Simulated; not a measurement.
# Nb₂Te₂S: competing structures

All numbers below come from DFT PBE, scalar-relativistic, plane waves, PAW. Settings: cutoff 420 eV, Γ-centred meshes spaced at most about 0.3 Å⁻¹, and about 0.25 Å⁻¹ or finer for metals (2π included), Gaussian smearing. Spin is collinear in cells that carry moments; the others ran without spin or lost their moments.

The zero of energy is the elements' standard structures at the same level; no fitted shifts are applied.

All energies are static (0 K, no zero-point motion). Only the structures computed here compete, so a lower one can exist. Weakly bound directions are ill-defined at this level, which has no dispersion term (P-3m1, R-3m), and this can change margins and order among such cells. These runs have no spin–orbit coupling, which can matter for Te. The reference forms of S and Te are held partly by dispersion forces, which this level lacks. Another magnetic order may lie lower.

Invented guesses were relaxed alike, and ends that match in structure, energy and magnetic state were merged. ΔE counts from the first row. Coordination counts S or Te atoms around Nb (for each partner element, those within 1.25 times its shortest distance or 1.15 times the sum of covalent radii, where it is the nearest in units of that sum or under 1.3). The ends were matched against large subsets of the Crystallography Open Database and the Materials Project, so a missing match doesn't prove that a structure is unreported.

```tsv
#	reached from	type and space group	atoms	Å³/atom	coordination	ΔE (meV/atom)	gap on mesh (eV)	moments	in databases
1	Gd2SeO2 type (P-3m1)	P-3m1 (No. 164)	5	27.3	Nb 7	0	0.00	none	no match
2	Bi2Te2S type (R-3m)	R-3m (No. 166)	5	24.7	Nb 6	61	0.00	none	no match
3	random cell	Cmmm (No. 65)	5	30.5	Nb 4	702	0.00	none	no match
4	PrSi2Pd2 type (I4/mmm)	I4/mmm (No. 139)	5	25.5	Nb 4	972	0.00	parallel, 0.6 μB	no match
5	DySi2Os2 type (I4/mmm)	I4/mmm (No. 139)	5	24.6	Nb 4	988	0.00	none	no match
```

The lowest: Space group P-3m1 (No. 164), trigonal, a = 4.385 Å, c = 8.204 Å. Nb is surrounded by 3 S at 2.63 Å, 4 Te at 2.87–2.92 Å and 3 Nb at 2.90 Å; around Te lie 4 Nb at 2.87–2.92 Å and 3 S at 3.33 Å; around S lie 6 Nb at 2.63 Å and 6 Te at 3.33 Å. Its energy over the elements is −0.62 eV/atom. A negative formation energy is needed for stability but isn't enough: competing phases decide. An observed structure of this formula, if there is one, may be missing.

```
CELL_PARAMETERS angstrom
4.38507 0.00000 0.00000
-2.19254 3.79758 0.00000
0.00000 0.00000 8.20376
ATOMIC_POSITIONS crystal
Nb 0.33333 0.66667 0.08623
Nb 0.66667 0.33333 0.91377
Te 0.33333 0.66667 0.73678
Te 0.66667 0.33333 0.26322
S 0.00000 0.00000 0.00000
```

The second: Space group R-3m (No. 166), trigonal, a = 3.742 Å, c = 30.608 Å. Nb has 3 S at 2.46 Å and 3 Te at 2.89 Å; around Te lie 3 Nb at 2.89 Å; around S lie 6 Nb at 2.46 Å. Counting S or Te atoms around Nb, the first has Nb 7 and the second has Nb 6. Shaken at random and relaxed again, row 1 came back. Cells without such a test can be saddle points.

Space group R-3m:H (No. 166). a = 3.742 Å, b = 3.742 Å, c = 30.608 Å, α = 90.00°, β = 90.00°, γ = 120.00°
```json
{"atom": "Nb", "site": "6c", "symmetry": "3m", "x": "0.6667", "y": "0.3333", "z": "0.9614"}
{"atom": "Te", "site": "6c", "symmetry": "3m", "x": "0.3333", "y": "0.6667", "z": "0.8987"}
{"atom": "S", "site": "3a", "symmetry": "-3m", "x": "0.0000", "y": "0.0000", "z": "0.0000"}
```

Some structure types and database cells were kept out of the candidates from the start, so a known form may be missing.
